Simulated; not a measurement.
**W started on a Zn site in wurtzite ZnO, 96 atoms, charge +4**

All numbers come from an electronic-structure code (PAW, plane waves, no spin–orbit coupling) at the single k point (¼, ¼, ¼) without its symmetry partners. The atoms were relaxed with PBEsol in a fixed cell; other functionals are single points on those atoms unless said otherwise. The valence top and gap of the host come from its small cell on a dense mesh, with the band extrema sought between the mesh points, lined up by the mean potential, PBEsol gap 0.70 eV, HSE06 gap 2.53 eV. The charge correction uses an assumed dielectric constant of 8.3.

Relaxed structure:

```yaml
crystal:
  lattice:
    - [9.68977, 0.00000, 0.00000]
    - [0.00000, 11.18878, 0.00000]
    - [0.00000, 0.00000, 10.42904]
  atoms:
    - { symbol: Zn, position: [0.16409, 0.08171, 0.24631] }
    - { symbol: Zn, position: [0.16342, 0.08017, 0.75049] }
    - { symbol: Zn, position: [0.00019, 0.33114, 0.24781] }
    - { symbol: Zn, position: [0.00021, 0.33219, 0.75257] }
    - { symbol: Zn, position: [0.50010, 0.08071, 0.24828] }
    - { symbol: Zn, position: [0.50013, 0.08088, 0.75335] }
    - { symbol: Zn, position: [0.32929, 0.33075, 0.22649] }
    - { symbol: Zn, position: [0.31379, 0.32272, 0.76334] }
    - { symbol: Zn, position: [0.16474, 0.58550, 0.24820] }
    - { symbol: Zn, position: [0.16478, 0.58533, 0.75321] }
    - { symbol: Zn, position: [0.00017, 0.83420, 0.24565] }
    - { symbol: Zn, position: [0.00016, 0.83298, 0.74785] }
    - { symbol: Zn, position: [0.83614, 0.08177, 0.24637] }
    - { symbol: Zn, position: [0.83674, 0.08033, 0.75050] }
    - { symbol: Zn, position: [0.67106, 0.33077, 0.22656] }
    - { symbol: Zn, position: [0.68673, 0.32277, 0.76356] }
    - { symbol: Zn, position: [0.50017, 0.58913, 0.22695] }
    - { symbol: Zn, position: [0.50031, 0.60577, 0.76302] }
    - { symbol: Zn, position: [0.33245, 0.83656, 0.24660] }
    - { symbol: Zn, position: [0.33191, 0.83764, 0.75032] }
    - { symbol: Zn, position: [0.83568, 0.58555, 0.24835] }
    - { symbol: Zn, position: [0.83576, 0.58541, 0.75333] }
    - { symbol: Zn, position: [0.66793, 0.83661, 0.24666] }
    - { symbol: Zn, position: [0.66855, 0.83778, 0.75041] }
    - { symbol: Zn, position: [0.00006, 0.16506, 0.50137] }
    - { symbol: Zn, position: [0.00001, 0.16603, 0.99874] }
    - { symbol: Zn, position: [0.33061, 0.14701, 0.50617] }
    - { symbol: Zn, position: [0.33284, 0.16145, 0.00072] }
    - { symbol: Zn, position: [0.15181, 0.42301, 0.50513] }
    - { symbol: Zn, position: [0.16273, 0.41943, 0.00136] }
    - { symbol: Zn, position: [0.99999, 0.66949, 0.49827] }
    - { symbol: Zn, position: [0.00008, 0.66947, 0.99940] }
    - { symbol: Zn, position: [0.66940, 0.14719, 0.50609] }
    - { symbol: Zn, position: [0.66719, 0.16140, 0.00078] }
    - { symbol: Zn, position: [0.50005, 0.41754, 0.99940] }
    - { symbol: Zn, position: [0.31547, 0.67937, 0.50559] }
    - { symbol: Zn, position: [0.32859, 0.67034, 0.00045] }
    - { symbol: Zn, position: [0.16338, 0.91721, 0.49680] }
    - { symbol: Zn, position: [0.16541, 0.91678, 0.99775] }
    - { symbol: Zn, position: [0.84812, 0.42293, 0.50514] }
    - { symbol: Zn, position: [0.83741, 0.41948, 0.00151] }
    - { symbol: Zn, position: [0.68447, 0.67946, 0.50565] }
    - { symbol: Zn, position: [0.67147, 0.67034, 0.00058] }
    - { symbol: Zn, position: [0.49998, 0.91521, 0.49966] }
    - { symbol: Zn, position: [0.50000, 0.91548, 0.99926] }
    - { symbol: Zn, position: [0.83664, 0.91730, 0.49682] }
    - { symbol: Zn, position: [0.83466, 0.91677, 0.99779] }
    - { symbol: O, position: [0.00016, 0.16738, 0.18757] }
    - { symbol: O, position: [0.00014, 0.16797, 0.68891] }
    - { symbol: O, position: [0.33370, 0.16487, 0.19104] }
    - { symbol: O, position: [0.33417, 0.16701, 0.68967] }
    - { symbol: O, position: [0.16556, 0.41811, 0.19188] }
    - { symbol: O, position: [0.16834, 0.41723, 0.68958] }
    - { symbol: O, position: [0.00024, 0.66711, 0.18835] }
    - { symbol: O, position: [0.00027, 0.66547, 0.68636] }
    - { symbol: O, position: [0.66658, 0.16488, 0.19107] }
    - { symbol: O, position: [0.66598, 0.16715, 0.68964] }
    - { symbol: O, position: [0.50022, 0.41743, 0.19849] }
    - { symbol: O, position: [0.50014, 0.41667, 0.67064] }
    - { symbol: O, position: [0.33162, 0.66799, 0.19084] }
    - { symbol: O, position: [0.33335, 0.66633, 0.68919] }
    - { symbol: O, position: [0.16642, 0.91693, 0.18663] }
    - { symbol: O, position: [0.16635, 0.91657, 0.68515] }
    - { symbol: O, position: [0.83491, 0.41816, 0.19204] }
    - { symbol: O, position: [0.83207, 0.41729, 0.68968] }
    - { symbol: O, position: [0.66885, 0.66801, 0.19101] }
    - { symbol: O, position: [0.66719, 0.66649, 0.68935] }
    - { symbol: O, position: [0.50019, 0.91628, 0.18814] }
    - { symbol: O, position: [0.50017, 0.91686, 0.68757] }
    - { symbol: O, position: [0.83399, 0.91698, 0.18666] }
    - { symbol: O, position: [0.83404, 0.91670, 0.68520] }
    - { symbol: O, position: [0.16501, 0.08461, 0.43619] }
    - { symbol: O, position: [0.16651, 0.08395, 0.93783] }
    - { symbol: O, position: [0.99999, 0.33188, 0.43827] }
    - { symbol: O, position: [0.00003, 0.33382, 0.93967] }
    - { symbol: O, position: [0.49998, 0.08493, 0.43843] }
    - { symbol: O, position: [0.49999, 0.08317, 0.94009] }
    - { symbol: O, position: [0.34666, 0.34072, 0.44594] }
    - { symbol: O, position: [0.33341, 0.33353, 0.94564] }
    - { symbol: O, position: [0.16803, 0.58238, 0.43850] }
    - { symbol: O, position: [0.16634, 0.58368, 0.94005] }
    - { symbol: O, position: [0.99999, 0.83273, 0.43532] }
    - { symbol: O, position: [0.00003, 0.83372, 0.93593] }
    - { symbol: O, position: [0.83497, 0.08473, 0.43623] }
    - { symbol: O, position: [0.83348, 0.08395, 0.93783] }
    - { symbol: O, position: [0.65381, 0.34056, 0.44592] }
    - { symbol: O, position: [0.66673, 0.33352, 0.94576] }
    - { symbol: O, position: [0.50006, 0.57005, 0.44644] }
    - { symbol: O, position: [0.50007, 0.58420, 0.94520] }
    - { symbol: O, position: [0.33358, 0.83553, 0.43652] }
    - { symbol: O, position: [0.33320, 0.83399, 0.93777] }
    - { symbol: O, position: [0.83195, 0.58242, 0.43864] }
    - { symbol: O, position: [0.83379, 0.58374, 0.94017] }
    - { symbol: O, position: [0.66640, 0.83566, 0.43657] }
    - { symbol: O, position: [0.66684, 0.83401, 0.93785] }
    - { symbol: W, position: [0.50024, 0.41698, 0.49885] }
```

Chemical potentials μ are those of reference phases of the elements at zero temperature by the same functional (the usual solids, diamond for C, grey Sn, and the molecules H2, N2, O2, F2, Cl2, Br2 and S8).

```tsv
functional	E(defect) − E(host) − Σ nμ + q·E_VBM (eV)	monopole (eV)	alignment (eV)	formation energy at E_F = VBM (eV)	moment (μB)	wall time, shared host
PBEsol	-4.61	3.76	-0.49	-1.34	0 (no spin)	7.1 s on NVIDIA GB200 (relaxation)
HSE06	-8.54	3.76	-0.28	-5.06	0 (no spin)	38 s on NVIDIA GB200
```

HSE06 one-electron levels near the gap (the ten most localised at most), from the host's valence top, not corrected for the charge's images:

```
level (eV)  spin  filling  atoms sharing it  element of the atom with most weight
     -0.27  both     2.00              49.8                                spread
     -0.24  both     2.00              58.4                                spread
     -0.11  both     2.00              57.6                                spread
     -0.08  both     2.00              53.2                                spread
     -0.06  both     2.00              54.1                                spread
     -0.03  both     2.00              54.4                                spread
      0.01  both     2.00              55.4                                spread
      0.04  both     2.00              37.7                                spread
      0.24  both     2.00              51.3                                spread
      0.31  both     2.00              46.6                                spread
```

All elements are taken at their own reference at once; growth conditions shift these energies, within the limits that competing phases set.

The runs had no spin; a d shell or close levels can favour a state with a moment.

One k point and a cell of this size can leave errors of several tenths of an eV in such numbers.

The relaxed structure and filled levels fit hexavalent tungsten with an empty 5d shell. Its four oxygen neighbours are drawn well inside the usual Zn–O distance, giving a compact, nearly regular tetrahedron like that in tungstates, while the surrounding zinc ions are pushed outward. Strong covalent and electrostatic W–O bonding accounts for the short W–O distances; the outward shift of the zinc ions comes instead from their repulsion by the highly charged tungsten and from the weakened hold of the oxygens drawn towards it. None of the listed states is a localised tungsten level. Even the highest, at 0.31 eV, is spread over much of the cell and is probably a host valence state displaced by the potential reference, not a hole trap.

The negative formation energies reflect this bonding and the transfer of four electrons to a Fermi level at the valence top. Under the stated elemental references, the defect would therefore tend to compensate holes. HSE06 gives the lower value, probably largely because its deeper valence edge enters four times. The energy of this charge state rises steeply towards the conduction band, so without other charge states the results establish neither donor levels nor effective n-type doping.
